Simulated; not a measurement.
A crystal relaxed with r2SCAN has space group P4/mmm (No. 123) and a = 3.951 Å, c = 7.899 Å.

```csv
atom,site,x,y,z
Sr,1a,0.0000,0.0000,0.0000
Xx,2h,0.5000,0.5000,0.2450
O,4i,0.0000,0.5000,0.2417
O,1c,0.5000,0.5000,0.0000
Ba,1b,0.0000,0.0000,0.5000
O,1d,0.5000,0.5000,0.5000
```

r2SCAN gives an indirect gap of 2.21 eV, from M to Γ; the least direct gap is 2.42 eV at X. The HSE06 gap is indirect, 3.26 eV (M to Γ), below the direct gap of 3.49 eV at Γ. The PBE gap is indirect, 1.85 eV (M to Γ), below the direct gap of 2.06 eV at X. Meshes: r2SCAN 6×6×4, HSE06 4×4×2, PBE 6×6×4. r2SCAN's ε∞ is 5.8 in all directions.

Problem. Which element is Xx?
A. Zr
B. Ti
C. Sn
D. Hf

Solution. B. Xx is Ti: BaSrTi2O6 on the sites of the cubic perovskite structure (relaxed group P4/mmm). Sr has 12 O at 2.75–2.79 Å; Ti has 6 O at 1.93–2.01 Å; O has 2 Ti at 1.98 Å and 2 Sr at 2.75 Å and 2 Ba at 2.84 Å; O has 2 Ti at 1.93 Å and 4 Sr at 2.79 Å; Ba has 12 O at 2.79–2.84 Å; O has 2 Ti at 2.01 Å and 4 Ba at 2.79 Å.

No spin polarisation and no zero-point or thermal motion; the cell was built from a prototype and may be hypothetical.

The runs are scalar-relativistic, without spin-orbit coupling.

The meshes of the hybrids are coarse, so their gaps aren't converged to the digits shown.

For a response run the program warns that the ground state's bands aren't all converged, so ε∞ carries an extra error.

Timing: 7 timed runs behind this (inputs of 10 atoms) needed 9 to 55 s of wall time each (median 35 s), on 2 threads of AMD EPYC 7R13 (Zen 3), plus one NVIDIA H100 GPU for 3 of the runs. Among them: PBE band structure, 9 s on 2 threads; r2SCAN relaxation, 43 s on 2 threads. This isn't a like-for-like benchmark. The hosts were shared, and the program was a development build.
